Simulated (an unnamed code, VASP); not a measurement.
# Cr: VASP beside the unnamed code

The input INCAR:

```
  PREC = Accurate
  ENCUT = 520
  EDIFF = 1E-6
  ISMEAR = -1
  SIGMA = 0.1
  LREAL = False
  LASPH = True
  NELM = 100
  ALGO = Normal
  ISIF = 2
  LWAVE = False
  LCHARG = True
  GGA = RP
  LELF = True
  LVHAR = True
  NBANDS = 12
```

KPOINTS

```
regular mesh
0
Gamma
  25 25 25
```

Contents of POSCAR:

```
Cr
1.0
   -1.4893663933      1.4893663933      1.4893663933
    1.4893663933     -1.4893663933      1.4893663933
    1.4893663933      1.4893663933     -1.4893663933
Cr
1
Direct
    0.0000000000      0.0000000000      0.0000000000
```

Input for the unnamed code:

```yaml
crystal:
  lattice:
    - [-1.4893663933, 1.4893663933, 1.4893663933]
    - [1.4893663933, -1.4893663933, 1.4893663933]
    - [1.4893663933, 1.4893663933, -1.4893663933]
  atoms:
    - { symbol: Cr, position: [0.0, 0.0, 0.0] }
hamiltonian:
  xc: rpbe
  pseudopotentials:
    kind: paw
    paw:
      Cr: "pseudopotentials/Cr.paw"
basis:
  ecutwfc: 420
  fft_grid_basis: typed
kpoints:
  mp_grid: { grid: [25, 25, 25], shift: [0, 0, 0] }
magnetization:
  spin_polarized: false
scf:
  occupations: { method: fermi_dirac, width: 0.1 }
output:
  stress: true
```

Alike in both runs: task single point; functional RPBE; k mesh 25 × 25 × 25; occupations fermi-dirac, width 0.1 eV; no spin polarisation.

```csv
,VASP,unnamed code
version,VASP 6.6.1,unnamed code
potentials or method,"VASP PAW PBE potentials, release 64 (Cr_pv)","plane waves (420 eV) with PAW, scalar-relativistic"
plane-wave cutoff (eV),520,420
valence electrons in the cell,12,14
```

|  | VASP | unnamed code | unnamed code less VASP |
| --- | --- | --- | --- |
| pressure (GPa) | -21.8 | -21.5 | +0.24 |

The two sets of potentials don't hold the same shells in valence.

Caveats: so large a pressure means that the cell lies far from this level's equilibrium, or that cutoff or potentials fall short (VASP); the potentials were made for another functional, which shifts forces and pressure (VASP); the run has no spin polarisation. Spin polarisation is off, so any magnetic state and its effect on volume and gap are missing.
